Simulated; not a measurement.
Method: DFT PBE, scalar-relativistic, plane waves, PAW. All cells share a 420 eV cutoff and Γ-centred k meshes spaced at most about 0.3 Å⁻¹ (about 0.25 or finer for metals, 2π included). Spin is collinear.

These are static total energies at zero pressure.

Compare these two cells of RuBrCl3, each relaxed at this level.

A. (parallel moments up to 1.0 μB, with smaller opposite ones on Br)

```cif
data_structure
_symmetry_space_group_name_H-M 'Pm-3m'
_symmetry_Int_Tables_number 221
_cell_length_a 4.7857
_cell_length_b 4.7857
_cell_length_c 4.7857
_cell_angle_alpha 90.000
_cell_angle_beta 90.000
_cell_angle_gamma 90.000
_cell_volume 109.61
loop_
_atom_site_label
_atom_site_type_symbol
_atom_site_symmetry_multiplicity
_atom_site_Wyckoff_symbol
_atom_site_fract_x
_atom_site_fract_y
_atom_site_fract_z
_atom_site_occupancy
Ru1 Ru 1 a 0.00000 0.00000 0.00000 1
Br1 Br 1 b 0.50000 0.50000 0.50000 1
Cl1 Cl 3 d 0.50000 0.00000 0.00000 1
```

B. (parallel moments up to 3.0 μB, with smaller opposite ones on Br)

```cif
data_structure
_symmetry_space_group_name_H-M 'Pm-3m'
_symmetry_Int_Tables_number 221
_cell_length_a 5.2738
_cell_length_b 5.2738
_cell_length_c 5.2738
_cell_angle_alpha 90.000
_cell_angle_beta 90.000
_cell_angle_gamma 90.000
_cell_volume 146.68
loop_
_atom_site_label
_atom_site_type_symbol
_atom_site_symmetry_multiplicity
_atom_site_Wyckoff_symbol
_atom_site_fract_x
_atom_site_fract_y
_atom_site_fract_z
_atom_site_occupancy
Ru1 Ru 1 a 0.00000 0.00000 0.00000 1
Cl1 Cl 3 c 0.50000 0.50000 0.00000 1
Br1 Br 1 b 0.50000 0.50000 0.50000 1
```

Problem. Which placement of the atoms is lower in energy, and by how much?

Solution. A is lower, by 0.99 eV/atom. The two share one framework of sites and differ in which element sits where. A has the cubic perovskite type, space group Pm-3m (No. 221), 21.9 Å³/atom and no gap on its mesh; B has the cubic perovskite type, space group Pm-3m (No. 221), 29.3 Å³/atom and no gap. Counting Br or Cl atoms around Ru (for each partner element, those within 1.25 times its shortest distance or 1.15 times the sum of covalent radii, where it is the nearest in units of that sum or under 1.3; the shortest distance is added where it is long for a bond), A has Ru 6 and B has Ru 12 from 3.7 Å. The denser one is the lower, and pressure would at first widen the difference. Even the lower one lies +0.04 eV/atom against the reference forms of the elements (uncorrected), a margin that errors in the energy of the gaseous reference can exceed. In A, Ru has 6 Cl at 2.39 Å; around Br lie 12 Cl at 3.38 Å (long contacts); Cl has 2 Ru at 2.39 Å, 4 Br at 3.38 Å and 8 Cl at 3.38 Å. In B, Ru is surrounded by 12 Cl at 3.73 Å (long contacts); Cl has 2 Br at 2.64 Å, 4 Ru at 3.73 Å and 8 Cl at 3.73 Å; Br has 6 Cl at 2.64 Å. Both come from invented guesses. The lowest form computed isn't among them: it has space group P4mm (No. 99), 29.6 Å³/atom and lies 74 meV/atom below the best shown.

Another magnetic order may lie lower.
